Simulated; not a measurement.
**HfTe2: how the settings move a single-point run**

Question: which choices in the input matter for HfTe2?

Program: an electronic-structure code. Level of theory: reference: DFT, PBE, plane waves, PAW. These are calculated values, not measurements.

9 further runs of the same task are left out: 2 for a known fault of the program, 7 that didn't finish.

## Step 1: The structure to begin with

It takes space group P-3m1 (No. 164, trigonal). Conventional cell: a = 3.974 Å, b = 3.974 Å, c = 6.760 Å, α = 90.00°, β = 90.00°, γ = 120.00°. Hf (site symmetry -3m) is surrounded by 6 Te at 2.88 Å. Te (site symmetry 3m) is surrounded by 3 Hf at 2.88 Å.

Structure file:

```cif
data_structure
_symmetry_space_group_name_H-M 'P 1'
_symmetry_Int_Tables_number 1
_cell_length_a 3.9743
_cell_length_b 3.9743
_cell_length_c 6.7601
_cell_angle_alpha 90.000
_cell_angle_beta 90.000
_cell_angle_gamma 120.000
_cell_volume 92.47
loop_
_atom_site_label
_atom_site_type_symbol
_atom_site_fract_x
_atom_site_fract_y
_atom_site_fract_z
_atom_site_occupancy
Hf1 Hf 0.00000 0.00000 0.00000 1
Te1 Te 0.33333 0.66667 0.25810 1
Te2 Te 0.66667 0.33333 0.74190 1
```

## Step 2: The reference run

input.yaml reads:

```yaml
crystal:
  lattice:
    - [3.974306541, 0.0, 0.0]
    - [-1.9871532705, 3.4418504269, 0.0]
    - [0.0, 0.0, 6.760078135]
  atoms:
    - { symbol: Hf, position: [0.0, 0.0, 0.0] }
    - { symbol: Te, position: [0.3333333333, 0.6666666667, 0.2580955092] }
    - { symbol: Te, position: [0.6666666667, 0.3333333333, 0.7419044908] }
kpoints:
  mp_grid: { grid: [6, 6, 4] }
hamiltonian:
  xc: pbe
scf:
  occupations: { method: fermi_dirac, width: 0.02 }
  n_extra_bands: 4
output:
  forces: true
  stress: true
  eigenvalues: true
  write_density: true
  write_potential: true
  elf: true
  volumetric_format: npy
```

On the command line:

```console
$ dft run input.yaml --threads 4 --pin off --max-ram 3686MiB --backend cpu --events-out ev --progress --plain --runs-dir out
```

The program printed:

```text
Warning: RAYON_NUM_THREADS=4 ignored (pool sized by the plan → 4); use --threads N
scf.n_extra_bands = 4 over 29 filled bands (N_el = 58.0): the run solves 33 bands
Engine: dft, aarch64-unknown-linux-gnu
Pseudopotentials: kind: paw
Pseudopotential: Hf, paw, valence charge 26, recommended cutoff 420 eV (normal), Hf.paw
Pseudopotential: Te, paw, valence charge 16, recommended cutoff 420 eV (normal), Te.paw
Functional definition: PBE
  parameter kappa = 0.804
  parameter beta = 0.06672455060314922
  exchange = pbe_x(kappa = kappa, mu = beta*pi^2/3)
  correlation = pbe_c(beta = beta)
Crystal: 3 atoms, lattice volume = 92.471 Å³
Basis set: ecut = 420 eV, 1823 PW (Γ), exchange–correlation on 54×54×96 points (8 copies of the dense FFT grid, shifted against one another)
Bands: 33, of which v1, the nominal top of the filled ones, is band 29 counted from 1 (28 counted from 0)
Symmetry: 12 space group operations
Space group: P-3m1 (ITA 164), of the structure as read, at distance tolerance 4.5e-5 Å
k-points: 24 of 144
Non-local potential: Hf, projectors of the file, l = 0: 3, l = 1: 2, l = 2: 2, l = 3: 3
Non-local potential: Te, projectors of the file, l = 0: 2, l = 1: 2, l = 2: 2, l = 3: 2
PAW form: soft (Blöchl's): semilocal exchange-correlation on the pseudo side does not see the compensation charge
PAW one-centre angular grid: Hf, 590 points (default); XC on 64 Gauss nodes
PAW one-centre angular grid: Te, 590 points (default); XC on 64 Gauss nodes
Initial density: superposition of atomic densities (neutral atoms: chi_scale 0, normalization atom), corrected by the library's trained network
Initial wavefunctions: pseudopotential atomic-orbital guess
Functional: x = pbe(κ = 0.804, μ = 0.2195149727645171), c = pbe(β = 0.06672455060314922)
SCF iter   1: F=—  HF=-29683.715453 eV  |F-HF|=—  |Δ(HF+E_count)|=         —  Δρ=1.39e-3  dr2=2.25e-3  ethr=1.77e-3  ⟨swp⟩=6.2  Hψ=3067  notcnv=0
preconditioner: auto → LDOS  [metal: Δε(μ)=0.022 eV  Ē_g=10.646 eV  σ=0.020 eV  W_gap=0.27  n_scr=22 (ndim 8)  ℏωp=21.2 eV  f_vac=0.063  D(μ)=2.30/eV (n_scr^D=22)  β→1.0]
SCF iter   2: F=—  HF=-29683.715949 eV  |F-HF|=—  |Δ(HF+E_count)|=   4.96e-4  Δρ=6.34e-4  dr2=5.63e-4  ethr=3.87e-6  ⟨swp⟩=2.7  Hψ=1781  notcnv=0
SCF iter   3: F=—  HF=-29683.715821 eV  |F-HF|=—  |Δ(HF+E_count)|=   1.28e-4  Δρ=3.09e-4  dr2=1.09e-4  ethr=9.70e-7  ⟨swp⟩=2.0  Hψ=1465  notcnv=0
SCF iter   4: F=—  HF=-29683.715798 eV  |F-HF|=—  |Δ(HF+E_count)|=   2.34e-5  Δρ=7.77e-5  dr2=8.40e-6  ethr=1.89e-7  ⟨swp⟩=2.0  Hψ=1460  notcnv=0
SCF iter   5: F=—  HF=-29683.715810 eV  |F-HF|=—  |Δ(HF+E_count)|=   1.24e-5  Δρ=2.81e-5  dr2=1.03e-6  ethr=1.45e-8  ⟨swp⟩=2.0  Hψ=1476  notcnv=0
SCF iter   6: F=—  HF=-29683.715810 eV  |F-HF|=—  |Δ(HF+E_count)|=   6.30e-7  Δρ=1.18e-5  dr2=1.18e-7  ethr=1.77e-9  ⟨swp⟩=2.0  Hψ=1486  notcnv=0
SCF iter   7: F=-29683.715810 eV  HF=-29683.715810 eV  |F-HF|=3.71e-8  |Δ(HF+E_count)|=   3.29e-8  Δρ=4.31e-6  dr2=4.36e-8  ethr=1.72e-10  ⟨swp⟩=8.9  Hψ=5001  notcnv=0
SCF 1 converged in 7 iterations: F = -29683.715810 eV  dr2 = 4.36e-8
SCF converged after 7 iterations
Free energy (F): -29683.715810 eV
Harris-Foulkes:  -29683.715810 eV  (|F-HF|=3.71e-8)
Internal energy: -29683.713039 eV  (E = F + TS)
E sigma→0 (E₀):  -29683.714424 eV
Entropy (-TS):   -0.002771 eV (-0.924 meV/atom)
Fermi energy:    10.999360 eV
--- Per-component energies (eV) ---
  E_band       = -664.001506
  E_kinetic    = 781.913585
  E_local      = -10092.330073  (includes V_loc(G=0)·N_el)
  E_nonlocal   = -1864.485197
  E_hartree    = 5159.742363
  E_xc         = -547.855443
  E_vxc        = -473.547874  (∫ρ·V_xc dr)
  E_paw        = -16251.651683  (= ΣΔE_a)
  E_vpaw       = 664.978342  (= ΣTr[D̂ρ^β])
  E_aug_tail   = -0.000419  (compensation charges beyond the density's cutoff)
  E_ewald      = -6869.046172
  E_smearing   = -0.002771  (= −TS)
  E_closure    = 0.000000  (closes the sum)
  Σ components = -29683.715810   (vs F -29683.715810, Δ=0.00e0)
--- Forces (eV/Å), atoms counted from 1 ---
  atom   1  Hf    -0.00000000     0.00000000     0.00000000
  atom   2  Te     0.00000000     0.00000000     0.21125879
  atom   3  Te    -0.00000000    -0.00000000    -0.21125879
  max |Σ_I F_I| component: 2.31e-18 eV/Å
--- Stress (GPa, compression-positive) ---
        0.575539      -0.000000       0.000000
        0.000000       0.575539       0.000000
        0.000000      -0.000000       2.281735
  P = ⅓ Tr σ = 1.1443 GPa (11.443 kbar)
--- Band table (eV; the first three rows and the last of 24) ---
  k-point 0: bands = ["-51.9505", "-25.4883", "-25.4883", "-25.4855", "-25.4855", "-25.4681", "-25.4681", "-25.4668", "-25.4668", "-25.4584", "-25.4573", "-20.5709", "-20.5617", "-20.5617", "-1.9443", "-1.9233", "-1.9211", "-1.9095", "-1.9095", "-1.9046", "-1.9046", "-1.2559", "0.1891", "5.7690", "8.7408", "8.7408", "10.9997", "11.2836", "11.2836", "11.7881", "11.8501", "11.8501", "14.8340"]
  k-point 1: bands = ["-51.9505", "-25.4889", "-25.4889", "-25.4850", "-25.4850", "-25.4679", "-25.4679", "-25.4669", "-25.4669", "-25.4582", "-25.4574", "-20.5709", "-20.5617", "-20.5617", "-1.9449", "-1.9239", "-1.9211", "-1.9095", "-1.9095", "-1.9046", "-1.9046", "-1.1341", "-0.0320", "6.2834", "8.7704", "8.7704", "9.7508", "11.1719", "11.1719", "11.8390", "11.8390", "12.2050", "15.0679"]
  k-point 2: bands = ["-51.9505", "-25.4894", "-25.4894", "-25.4846", "-25.4846", "-25.4676", "-25.4676", "-25.4671", "-25.4671", "-25.4578", "-25.4578", "-20.5710", "-20.5617", "-20.5617", "-1.9454", "-1.9245", "-1.9211", "-1.9095", "-1.9095", "-1.9046", "-1.9046", "-0.9483", "-0.3095", "7.1341", "8.5304", "8.8015", "8.8015", "11.0656", "11.0656", "11.8271", "11.8271", "12.3263", "15.3243"]
  k-point 23: bands = ["-51.9489", "-25.4886", "-25.4845", "-25.4845", "-25.4824", "-25.4686", "-25.4686", "-25.4675", "-25.4669", "-25.4549", "-25.4549", "-20.6105", "-20.6105", "-20.5469", "-1.9332", "-1.9315", "-1.9124", "-1.9124", "-1.9107", "-1.9107", "-1.9039", "0.4161", "0.4161", "6.8037", "7.0338", "7.0338", "8.0480", "8.9637", "8.9637", "12.4761", "12.7311", "12.7311", "15.3182"]
```

Run time: 1.4 s. Hardware: 4 threads of Arm Neoverse V2, shared host; peak memory 0.44 GiB.

## Step 3: Variant: occupations.method methfessel_paxton, occupations.width 0.001

input.yaml: that of step 2 with these lines changed.

```diff
@@ -14,3 +14,3 @@
 scf:
-  occupations: { method: fermi_dirac, width: 0.02 }
+  occupations: { method: methfessel_paxton, width: 0.001 }
   n_extra_bands: 4
@@ -20,5 +20 @@
   eigenvalues: true
-  write_density: true
-  write_potential: true
-  elf: true
-  volumetric_format: npy
```

On the command line:

```console
$ dft run input.yaml --threads 4 --pin off --max-ram 3686MiB --backend cpu --events-out ev --progress --plain --runs-dir out
```

The program printed:

```text
Warning: RAYON_NUM_THREADS=4 ignored (pool sized by the plan → 4); use --threads N
scf.n_extra_bands = 4 over 29 filled bands (N_el = 58.0): the run solves 33 bands
[... 9 set-up lines as earlier in the session ...]
Crystal: 3 atoms, lattice volume = 92.471 Å³
Basis set: ecut = 420 eV, 1823 PW (Γ), exchange–correlation on 54×54×96 points (8 copies of the dense FFT grid, shifted against one another)
Bands: 33, of which v1, the nominal top of the filled ones, is band 29 counted from 1 (28 counted from 0)
[... 2 set-up lines as earlier in the session ...]
k-points: 24 of 144
[... 8 set-up lines as earlier in the session ...]
SCF iter   1: F=—  HF=-29683.713735 eV  |F-HF|=—  |Δ(HF+E_count)|=         —  Δρ=1.43e-3  dr2=2.44e-3  ethr=1.77e-3  ⟨swp⟩=6.3  Hψ=3072  notcnv=0
preconditioner: auto → Resta (q_TF=auto, 2.524 Å⁻¹)  ε∞=4.9  [insulator: Δε(μ)=0.022 eV  Ē_g=10.646 eV  σ=0.001 eV  W_gap=1.00  n_scr=22 (ndim 8)  ℏωp=21.2 eV  f_vac=0.063  D(μ)=-0.00/eV (n_scr^D=0)  ε∞_Penn≈4.9]
SCF iter   2: F=—  HF=-29683.713709 eV  |F-HF|=—  |Δ(HF+E_count)|=   2.63e-5  S|Δr|=    0.00e0  Δρ=7.77e-4  dr2=6.28e-4  ethr=4.21e-6  ⟨swp⟩=3.0  Hψ=1625  notcnv=0  defer=3
SCF iter   3: F=—  HF=-29683.713970 eV  |F-HF|=—  |Δ(HF+E_count)|=   2.61e-4  S|Δr|=    0.00e0  Δρ=1.88e-4  dr2=4.48e-5  ethr=1.08e-6  ⟨swp⟩=2.4  Hψ=1215  notcnv=0  defer=3
SCF iter   4: F=—  HF=-29683.714007 eV  |F-HF|=—  |Δ(HF+E_count)|=   3.70e-5  S|Δr|=    0.00e0  Δρ=9.98e-5  dr2=1.82e-5  ethr=7.72e-8  ⟨swp⟩=3.0  Hψ=1613  notcnv=0  defer=3
SCF iter   5: F=—  HF=-29683.714008 eV  |F-HF|=—  |Δ(HF+E_count)|=   1.21e-6  S|Δr|=    0.00e0  Δρ=4.02e-5  dr2=3.02e-6  ethr=3.13e-8  ⟨swp⟩=2.3  Hψ=1333  notcnv=0  defer=3
SCF iter   6: F=—  HF=-29683.714010 eV  |F-HF|=—  |Δ(HF+E_count)|=   1.99e-6  S|Δr|=    0.00e0  Δρ=2.01e-5  dr2=6.46e-7  ethr=5.20e-9  ⟨swp⟩=2.0  Hψ=1164  notcnv=0  defer=3
SCF iter   7: F=—  HF=-29683.714011 eV  |F-HF|=—  |Δ(HF+E_count)|=   1.16e-6  S|Δr|=    0.00e0  Δρ=8.60e-6  dr2=1.82e-7  ethr=1.11e-9  ⟨swp⟩=2.0  Hψ=1043  notcnv=0  defer=3
SCF iter   8: F=-29683.714011 eV  HF=-29683.714011 eV  |F-HF|=1.04e-8  |Δ(HF+E_count)|=   8.01e-8  S|Δr|=    0.00e0  Δρ=2.02e-6  dr2=6.38e-9  ethr=1.72e-10  ⟨swp⟩=5.4  Hψ=2604  notcnv=0
SCF 1 converged in 8 iterations: F = -29683.714011 eV  dr2 = 6.38e-9
SCF converged after 8 iterations
Stability not checked: this state was not tested for a lower state beside it, because cold or Methfessel-Paxton smearing, or corrected tetrahedra, fill the levels in a way that the test cannot read (fill_not_monotonic; see scf.lower_state_search)
Free energy (F): -29683.714011 eV
Harris-Foulkes:  -29683.714011 eV  (|F-HF|=1.04e-8)
Internal energy: -29683.714015 eV  (E = F + TS)
E sigma→0 (E₀):  -29683.714012 eV
Entropy (-TS):   0.000004 eV (0.001 meV/atom)
Fermi energy:    10.996329 eV
Step filling:    the computed levels leave a gap of 0.0020 eV = 2.0 smearing widths at the electron count; against every level under it full and every level over it empty, smearing changes F+E_penalty+E_count by +2.72e-3 meV and its σ→0 estimate by +1.80e-3 meV
--- Per-component energies (eV) ---
  E_band       = -663.956422
  E_kinetic    = 781.918233
  E_local      = -10092.365678  (includes V_loc(G=0)·N_el)
  E_nonlocal   = -1864.485905
  E_hartree    = 5159.776427
  E_xc         = -547.857229
  E_vxc        = -473.549645  (∫ρ·V_xc dr)
  E_paw        = -16251.653273  (= ΣΔE_a)
  E_vpaw       = 664.974179  (= ΣTr[D̂ρ^β])
  E_aug_tail   = -0.000419  (compensation charges beyond the density's cutoff)
  E_ewald      = -6869.046172
  E_smearing   = 0.000004  (= −TS)
  E_closure    = 0.000000  (closes the sum)
  Σ components = -29683.714011   (vs F -29683.714011, Δ=0.00e0)
--- Forces (eV/Å), atoms counted from 1 ---
  atom   1  Hf    -0.00000000     0.00000000     0.00000000
  atom   2  Te     0.00000000     0.00000000     0.21905832
  atom   3  Te    -0.00000000    -0.00000000    -0.21905832
  max |Σ_I F_I| component: 2.31e-18 eV/Å
--- Stress (GPa, compression-positive) ---
        0.580819       0.000000       0.000000
        0.000000       0.580819       0.000000
        0.000000       0.000000       2.243203
  P = ⅓ Tr σ = 1.1349 GPa (11.349 kbar)
--- Band table (eV; the first three rows and the last of 24) ---
  k-point 0: bands = ["-51.9456", "-25.4906", "-25.4906", "-25.4878", "-25.4878", "-25.4708", "-25.4708", "-25.4695", "-25.4695", "-25.4616", "-25.4605", "-20.5649", "-20.5578", "-20.5578", "-1.9399", "-1.9181", "-1.9167", "-1.9044", "-1.9044", "-1.8994", "-1.8994", "-1.2571", "0.1880", "5.7676", "8.7411", "8.7411", "10.9975", "11.2831", "11.2831", "11.7911", "11.8526", "11.8526", "14.8347"]
  k-point 1: bands = ["-51.9456", "-25.4912", "-25.4912", "-25.4872", "-25.4872", "-25.4706", "-25.4706", "-25.4696", "-25.4696", "-25.4615", "-25.4606", "-20.5649", "-20.5578", "-20.5578", "-1.9405", "-1.9188", "-1.9167", "-1.9044", "-1.9044", "-1.8994", "-1.8994", "-1.1352", "-0.0332", "6.2821", "8.7707", "8.7707", "9.7491", "11.1714", "11.1714", "11.8415", "11.8415", "12.2079", "15.0688"]
  k-point 2: bands = ["-51.9456", "-25.4917", "-25.4917", "-25.4868", "-25.4868", "-25.4704", "-25.4704", "-25.4698", "-25.4698", "-25.4611", "-25.4611", "-20.5649", "-20.5578", "-20.5578", "-1.9410", "-1.9193", "-1.9167", "-1.9044", "-1.9044", "-1.8994", "-1.8994", "-0.9495", "-0.3106", "7.1331", "8.5284", "8.8019", "8.8019", "11.0650", "11.0650", "11.8296", "11.8296", "12.3295", "15.3253"]
  k-point 23: bands = ["-51.9439", "-25.4909", "-25.4869", "-25.4869", "-25.4847", "-25.4712", "-25.4712", "-25.4701", "-25.4696", "-25.4581", "-25.4581", "-20.6066", "-20.6066", "-20.5409", "-1.9284", "-1.9271", "-1.9074", "-1.9074", "-1.9055", "-1.9055", "-1.8989", "0.4146", "0.4146", "6.8046", "7.0335", "7.0335", "8.0482", "8.9629", "8.9629", "12.4786", "12.7324", "12.7324", "15.3193"]
```

Wall time 1 s (4 threads of Arm Neoverse V2, shared host); peak memory 0.43 GiB.

Changing the smearing leaves the energy as it was (+0.1 meV/atom).

## Step 4: Variant: ecutwfc 300

input.yaml: that of step 2 with these lines changed.

```diff
@@ -20,5 +20,3 @@
   eigenvalues: true
-  write_density: true
-  write_potential: true
-  elf: true
-  volumetric_format: npy
+basis:
+  ecutwfc: 300
```

On the command line:

```console
$ dft run input.yaml --threads 4 --pin off --max-ram 3686MiB --backend cpu --events-out ev --progress --plain --runs-dir out
```

The program printed:

```text
Warning: basis.ecutwfc = 300 eV is below the records' recommended 420 eV, and the density's cutoff is lower with it unless basis.ecutrho_ratio is high enough to keep the records' density cutoff: compare with a run at a higher cutoff
Warning: RAYON_NUM_THREADS=4 ignored (pool sized by the plan → 4); use --threads N
scf.n_extra_bands = 4 over 29 filled bands (N_el = 58.0): the run solves 33 bands
[... 9 set-up lines as earlier in the session ...]
Crystal: 3 atoms, lattice volume = 92.471 Å³
Basis set: ecut = 300 eV, 1123 PW (Γ), exchange–correlation on 48×48×80 points (8 copies of the dense FFT grid, shifted against one another)
Bands: 33, of which v1, the nominal top of the filled ones, is band 29 counted from 1 (28 counted from 0)
[... 2 set-up lines as earlier in the session ...]
k-points: 24 of 144
[... 8 set-up lines as earlier in the session ...]
SCF iter   1: F=—  HF=-29683.515520 eV  |F-HF|=—  |Δ(HF+E_count)|=         —  Δρ=2.18e-3  dr2=3.63e-3  ethr=1.77e-3  ⟨swp⟩=6.0  Hψ=2952  notcnv=0
preconditioner: auto → LDOS  [metal: Δε(μ)=0.024 eV  Ē_g=10.648 eV  σ=0.020 eV  W_gap=0.29  n_scr=22 (ndim 8)  ℏωp=21.2 eV  f_vac=0.066  D(μ)=2.29/eV (n_scr^D=22)  β→1.0]
SCF iter   2: F=—  HF=-29683.517273 eV  |F-HF|=—  |Δ(HF+E_count)|=   1.75e-3  Δρ=4.22e-3  dr2=1.63e-2  ethr=6.26e-6  ⟨swp⟩=3.9  Hψ=2467  notcnv=0
SCF iter   3: F=—  HF=-29683.501636 eV  |F-HF|=—  |Δ(HF+E_count)|=   1.56e-2  Δρ=4.99e-4  dr2=1.43e-4  ethr=6.26e-6  ⟨swp⟩=2.5  Hψ=1600  notcnv=0
SCF iter   4: F=—  HF=-29683.501606 eV  |F-HF|=—  |Δ(HF+E_count)|=   2.96e-5  Δρ=2.14e-4  dr2=7.87e-5  ethr=2.47e-7  ⟨swp⟩=2.0  Hψ=1486  notcnv=0
SCF iter   5: F=—  HF=-29683.501580 eV  |F-HF|=—  |Δ(HF+E_count)|=   2.59e-5  Δρ=9.04e-5  dr2=1.11e-5  ethr=1.36e-7  ⟨swp⟩=2.2  Hψ=1040  notcnv=0
SCF iter   6: F=—  HF=-29683.501580 eV  |F-HF|=—  |Δ(HF+E_count)|=   5.10e-8  Δρ=2.79e-5  dr2=1.02e-6  ethr=1.92e-8  ⟨swp⟩=2.1  Hψ=1458  notcnv=0
SCF iter   7: F=-29683.501580 eV  HF=-29683.501580 eV  |F-HF|=1.33e-8  |Δ(HF+E_count)|=   2.80e-7  Δρ=6.81e-6  dr2=4.68e-8  ethr=1.72e-10  ⟨swp⟩=3.0  Hψ=3619  notcnv=0
SCF 1 converged in 7 iterations: F = -29683.501580 eV  dr2 = 4.68e-8
SCF converged after 7 iterations
Free energy (F): -29683.501580 eV
Harris-Foulkes:  -29683.501580 eV  (|F-HF|=1.33e-8)
Internal energy: -29683.498820 eV  (E = F + TS)
E sigma→0 (E₀):  -29683.500200 eV
Entropy (-TS):   -0.002761 eV (-0.920 meV/atom)
Fermi energy:    10.995083 eV
--- Per-component energies (eV) ---
  E_band       = -671.617787
  E_kinetic    = 784.102687
  E_local      = -10095.217192  (includes V_loc(G=0)·N_el)
  E_nonlocal   = -1857.690118
  E_hartree    = 5161.748636
  E_xc         = -548.245880
  E_vxc        = -473.998110  (∫ρ·V_xc dr)
  E_paw        = -16259.146313  (= ΣΔE_a)
  E_vpaw       = 647.706602  (= ΣTr[D̂ρ^β])
  E_aug_tail   = -0.004467  (compensation charges beyond the density's cutoff)
  E_ewald      = -6869.046172
  E_smearing   = -0.002761  (= −TS)
  E_closure    = -0.000000  (closes the sum)
  Σ components = -29683.501580   (vs F -29683.501580, Δ=0.00e0)
--- Forces (eV/Å), atoms counted from 1 ---
  atom   1  Hf    -0.00000000     0.00000000     0.00000000
  atom   2  Te     0.00000000     0.00000000     0.21672295
  atom   3  Te    -0.00000000    -0.00000000    -0.21672295
  max |Σ_I F_I| component: 1.16e-18 eV/Å
--- Stress (GPa, compression-positive) ---
        0.602740       0.000000       0.000000
        0.000000       0.602740       0.000000
        0.000000       0.000000       2.319598
  P = ⅓ Tr σ = 1.1750 GPa (11.750 kbar)
--- Band table (eV; the first three rows and the last of 24) ---
  k-point 0: bands = ["-52.0395", "-25.5563", "-25.5563", "-25.5531", "-25.5531", "-25.5348", "-25.5348", "-25.5344", "-25.5344", "-25.5256", "-25.5232", "-20.6225", "-20.6156", "-20.6156", "-2.3536", "-2.3338", "-2.3303", "-2.3196", "-2.3196", "-2.3141", "-2.3141", "-1.2653", "0.1739", "5.7640", "8.7362", "8.7362", "10.9993", "11.2830", "11.2830", "11.7832", "11.8446", "11.8446", "14.8261"]
  k-point 1: bands = ["-52.0395", "-25.5550", "-25.5550", "-25.5507", "-25.5507", "-25.5334", "-25.5334", "-25.5317", "-25.5317", "-25.5253", "-25.5230", "-20.6223", "-20.6153", "-20.6153", "-2.3523", "-2.3320", "-2.3297", "-2.3179", "-2.3179", "-2.3127", "-2.3127", "-1.1439", "-0.0471", "6.2784", "8.7663", "8.7663", "9.7493", "11.1728", "11.1728", "11.8343", "11.8343", "12.1995", "15.0625"]
  k-point 2: bands = ["-52.0395", "-25.5560", "-25.5560", "-25.5491", "-25.5491", "-25.5320", "-25.5320", "-25.5319", "-25.5319", "-25.5245", "-25.5241", "-20.6223", "-20.6152", "-20.6152", "-2.3519", "-2.3321", "-2.3286", "-2.3180", "-2.3180", "-2.3125", "-2.3125", "-0.9578", "-0.3249", "7.1284", "8.5284", "8.7975", "8.7975", "11.0683", "11.0683", "11.8224", "11.8224", "12.3207", "15.3177"]
  k-point 23: bands = ["-52.0379", "-25.5546", "-25.5498", "-25.5498", "-25.5469", "-25.5337", "-25.5337", "-25.5324", "-25.5322", "-25.5188", "-25.5188", "-20.6636", "-20.6636", "-20.5984", "-2.3429", "-2.3389", "-2.3193", "-2.3193", "-2.3177", "-2.3177", "-2.3113", "0.4031", "0.4031", "6.7989", "7.0289", "7.0289", "8.0425", "8.9597", "8.9597", "12.4735", "12.7286", "12.7286", "15.3154"]
```

It took 0.7 s on 4 threads of Arm Neoverse V2, shared host; peak memory 0.38 GiB.

Changing the cutoff moves the energy by +71.4 meV/atom. The lower cutoff gives the higher energy: the smaller basis describes the state less well. The log warns that the cutoff is under what these potentials recommend, so the shift is basis error.

[end of part 1 of 2]
